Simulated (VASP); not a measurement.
Crystal: Zn3Sb2.

```xyz
5
Lattice="4.5806 -0.0008 0.0003 -2.2910 3.9674 0.0005 0.0004 0.0011 7.2417" Properties=species:S:1:pos:R:3 pbc="T T T"
Zn    0.0251    2.8003    4.6301
Zn    2.3304    1.3167    2.7884
Zn    4.5297    0.0473    0.1223
Sb   -0.1484    2.6272    1.6214
Sb    2.2452    1.3873    5.5434
```

The cell was built by a generator and needn't be a form met in nature.

Base run:

| Item | Value |
| --- | --- |
| Program | VASP 6.6.1 |
| Functional | revPBE |
| Potentials or basis | VASP PAW PBE potentials, release 64 (Zn, Sb) |
| Cutoff | 520 eV |
| k mesh | 5 × 5 × 3, shifted |
| Occupations | fermi-dirac, width 0.1 eV |
| Spin | no spin polarisation |

Its results: band gap on the k mesh none (metal or under the smearing width); pressure -2.7 GPa; largest force 0.388 eV/Å.

**Question.** The run is repeated on the same cell with these changes: functional from revPBE to PBE; further incar settings from ALGO = Fast; EDIFF = 1e-06; NBANDS = 31 to ALGO = Normal; EDIFF = 1e-06; NBANDS = 31. What comes out?

**Answer.** Band gap on the k mesh none (metal or under the smearing width); pressure -3.9 GPa; largest force 0.374 eV/Å.

Caveats: the PAW data sets were made with another functional, which shifts forces and pressure a little (some runs).

Wall-clock times with 5 atoms in the input: PBE single point, 2 min; revPBE single point, 2.7 min. They ran on one MPI rank of Intel Xeon 6975P-C (Granite Rapids). Launch command: `mpirun -np 1 vasp_std > vasp.out`. Each time covers all that its run computed. The hosts were shared, so the times are rough.
